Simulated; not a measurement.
The cell is an ordered 4-atom cell of Ga₂AsP on the zincblende lattice (P-4m2); cell and atoms were relaxed with r2SCAN. The symmetry is P-4m2 (No. 115, tetragonal); conventional cell a = 3.931 Å, c = 5.553 Å, 21.46 Å³ an atom. P has 4 Ga at 2.38 Å; Ga has 2 P at 2.38 Å and 2 As at 2.43 Å; As has 4 Ga at 2.43 Å.

```
P Ga As
1.0
     3.93133    0.00000    0.00000
     0.00000    3.93133    0.00000
     0.00000    0.00000    5.55318
P Ga As
1 2 1
Direct
  0.00000 0.00000 0.00000
  0.00000 0.50000 0.75853
  0.50000 0.00000 0.24147
  0.50000 0.50000 0.50000
```

The questions ask for values computed with an electronic-structure code on this geometry. Note: simulated data, non-magnetic, for a generated structure that need not be the stable one.

Question: What gap does PBE give, and where are the band edges?

Answer: PBE gives a direct gap of 1.08 eV at Γ.

Question: What does PBE+SOC give for the gap (6×6×6 mesh)?

Answer: PBE+SOC gives a direct gap of 1.01 eV at Γ. The gap differs by -0.07 eV from PBE's.

Question: Estimate the gap with HSE06 on 4×4×4.

Answer: The HSE06 gap is indirect, 1.91 eV (Γ to M), below the direct gap of 1.97 eV at Γ. The gap differs by +0.83 eV from PBE's.

Question: How does the gap change from PBE to PBE0 (4×4×4)?

Answer: The PBE0 gap is indirect, 2.56 eV (Γ to M), below the direct gap of 2.61 eV at Γ. The gap differs by +1.48 eV from PBE's.

Question: Roughly how does the cost of the PBE+SOC run (6×6×6) compare with r2SCAN's (6×6×6)?

Answer: About 2.6 times as much (2.3 core-minutes against 50 core-seconds, on 2 threads of Arm Neoverse N1 (shared host)).

Question: How strongly does the crystal screen a field with clamped ions (r2SCAN)?

Answer: ε∞: 10.33 in all directions. Born charges, averaged over directions: P -2.30, Ga +2.15, As -2.00 e.

Question: How do the levels compare, in gap and in cost?

Answer: r2SCAN covers 57 % of the step from PBE to HSE06, while HSE06 needs about 6 times r2SCAN's cost (on a coarser mesh). Spin-orbit coupling moves the least or the direct gap by up to 0.07 eV, so it is at the margin where a tenth of an eV counts. Direct and least gap lie within 0.04 eV at some levels, so the kind of gap isn't settled.

Only the levels marked +SOC include spin-orbit coupling.

The meshes of the hybrids are coarse, so their gaps aren't converged to the digits shown.
